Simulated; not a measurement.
## LaP: one input, then a changed one

The cell was built from the rocksalt type and relaxed in the same program; it needn't be a known or the stable phase. The listed cell was then made from it by scaling, straining or moving an atom.

First run: DFT, PBE, PAW with the program's default frozen-core files, scalar-relativistic.

Command: `dft run input.yaml --threads 1 --pin off --max-ram 2048MiB --backend cpu --events-out ev --progress --plain --runs-dir out` The run took 5.2 s on 1 thread of Arm Neoverse V1, on a shared host.

```yaml
crystal:
  lattice:
    - [0.0, 2.9955041564, 2.9955041564]
    - [2.9955041564, 0.0, 2.9955041564]
    - [2.9955041564, 2.9955041564, 0.0]
  atoms:
    - { symbol: La, position: [0.0, 0.0, 0.0] }
    - { symbol: P, position: [0.5, 0.5, 0.5] }
kpoints:
  mp_grid: { grid: [11, 11, 11] }
scf:
  occupations: { method: fermi_dirac, width: 0.08 }
hamiltonian:
  xc: pbe
  pseudopotentials: { kind: paw }
output:
  forces: true
  stress: true
  eigenvalues: true
  efg: { contact_densities: true }
  write_density: true
  write_potential: true
  elf: true
  volumetric_format: npy
```

Result: converged; pressure 2.34 GPa; no gap on the k mesh; 6 SCF iterations.

No spin–orbit coupling, which matters for the heavy atoms here.

The input is then changed:

```diff
@@ -12,5 +12,5 @@
   occupations: { method: fermi_dirac, width: 0.08 }
 hamiltonian:
-  xc: pbe
+  xc: revpbe
   pseudopotentials: { kind: paw }
 output:
```

What does the second run give?

It converged; pressure 3.62 GPa; no gap on the k mesh; 6 SCF iterations.

The results part of its log:

```
SCF 1 converged in 6 iterations: F = -7018.146856 eV  dr2 = 1.10e-8
  greatest PAW one-centre occupation: 0.972 electrons in one spin orbital (limit 2), on the La atom at site 0 (counted from 0), in its partial waves of l = 0
SCF converged after 6 iterations
Free energy (F): -7018.146856 eV
Harris-Foulkes:  -7018.146856 eV  (|F-HF|=3.66e-9)
Internal energy: -7018.142543 eV  (E = F + TS)
E sigma→0 (E₀):  -7018.144699 eV
Entropy (-TS):   -0.004313 eV (-2.157 meV/atom)
Fermi energy:    9.317883 eV
--- Per-component energies (eV) ---
  E_band       = -33.058785
  E_kinetic    = 262.475262
  E_local      = -383.876164  (includes V_loc(G=0)·N_el)
  E_nonlocal   = 128.894881
  E_hartree    = 119.630413
  E_xc         = -201.771782
  E_vxc        = -209.096269  (∫ρ·V_xc dr)
  E_paw        = -5994.921193  (= ΣΔE_a)
  E_vpaw       = -70.716445  (= ΣTr[D̂ρ^β])
  E_aug_tail   = 0.000003  (compensation charges beyond the density's cutoff)
  E_ewald      = -948.510711
  E_core_change = -0.063253  (= ΣΔE_core)
  E_smearing   = -0.004313  (= −TS)
  E_closure    = 0.000000  (closes the sum)
  Σ components = -7018.146856   (vs F -7018.146856, Δ=0.00e0)
--- Forces (eV/Å), atoms counted from 1 ---
  atom   1  La    -0.00000000     0.00000000     0.00000000
  atom   2  P      0.00000000    -0.00000000     0.00000000
  max |Σ_I F_I| component: 2.53e-30 eV/Å
--- Stress (GPa, compression-positive) ---
        3.617655       0.000000      -0.000000
        0.000000       3.617655      -0.000000
        0.000000      -0.000000       3.617655
  P = ⅓ Tr σ = 3.6177 GPa (36.177 kbar)
--- PAW observables at the nuclei: V_zz in 10²¹ V/m², potentials from the cell's mean, atoms counted from 1 ---
  atom   1  La V_zz =    -0.000000   η = 0.0000   by run symmetry: forbidden
            electrostatic potential = -9874.839225 V   contact ρ = 2248143.473163 e/Å³
  atom   2  P  V_zz =    +0.000000   η = 0.0000   by run symmetry: forbidden
            electrostatic potential = -1498.838481 V   contact ρ = 16031.575562 e/Å³
--- Band table (eV; the first three rows and the last of 56) ---
  k-point 0: bands = ["-22.4549", "-5.9835", "-5.9835", "-5.9835", "0.0448", "9.3243", "9.3243", "9.3243", "11.0650", "11.0650", "11.0650", "11.9060"]
  k-point 1: bands = ["-22.4507", "-6.0501", "-5.9877", "-5.9877", "0.1627", "8.9382", "9.0707", "9.0707", "11.0605", "11.1808", "11.1808", "12.0500"]
  k-point 2: bands = ["-22.4396", "-6.2201", "-5.9991", "-5.9991", "0.4778", "8.1312", "8.5672", "8.5672", "11.0929", "11.4624", "11.4624", "12.2296"]
  k-point 55: bands = ["-22.3863", "-6.3720", "-6.3686", "-6.2157", "0.8544", "7.5095", "8.2474", "8.2708", "11.3145", "11.6731", "12.2550", "12.2779"]
```
